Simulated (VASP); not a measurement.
LaS:

```xyz
2
Lattice="3.5315 0.0000 0.0000 0.0000 3.5315 0.0000 0.0000 0.0000 3.5315" Properties=species:S:1:pos:R:3 pbc="T T T"
La    0.0000    0.0000    0.0000
S     1.7658    1.7658    1.7658
```

The cell was built by a generator and needn't be a form met in nature.

```yaml
Program: VASP 6.6.1
Task: relaxation of cell and atoms
Functional: PBE
Potentials_or_basis: VASP PAW PBE potentials, release 64 (La, S)
Cutoff: 600 eV
k_mesh: 12 × 12 × 12
Occupations: gaussian, width 0.05 eV
Spin: no spin polarisation
```

At the start: pressure 3.1 GPa; volume 22.02 Å³/atom.

Task: Where does the relaxation end?

Result: Over 6 steps the energy falls by 7.7 meV/atom and the volume is 22.85 Å³/atom (+3.7 %); space group Pm-3m (No. 221, to 0.05 Å).

Step by step:
```csv
step,energy change (eV),largest force (eV/Å),pressure (GPa),volume (Å³)
1,0.0000,0.0000,3.10,44.04
2,-0.0088,0.0000,-1.86,46.81
3,-0.0154,0.0000,0.10,45.69
4,-0.0153,0.0000,-0.12,45.74
5,-0.0153,0.0000,0.05,45.64
6,-0.0154,0.0000,-0.03,45.69
```

Final structure:
```cif
data_structure
_symmetry_space_group_name_H-M 'P 1'
_symmetry_Int_Tables_number 1
_cell_length_a 3.5750
_cell_length_b 3.5750
_cell_length_c 3.5750
_cell_angle_alpha 90.000
_cell_angle_beta 90.000
_cell_angle_gamma 90.000
_cell_volume 45.69
loop_
_atom_site_label
_atom_site_type_symbol
_atom_site_fract_x
_atom_site_fract_y
_atom_site_fract_z
_atom_site_occupancy
La1 La 0.00000 0.00000 0.00000 1
S1 S 0.50000 0.50000 0.50000 1
```

Time and hardware: the PBE cell relaxation behind this (2 atoms in its input) took 3.6 min on one MPI rank of Intel Xeon Platinum 8488C (Sapphire Rapids). The command was `mpirun -np 1 vasp_std > vasp.out`. The host was shared, so the time is rough.
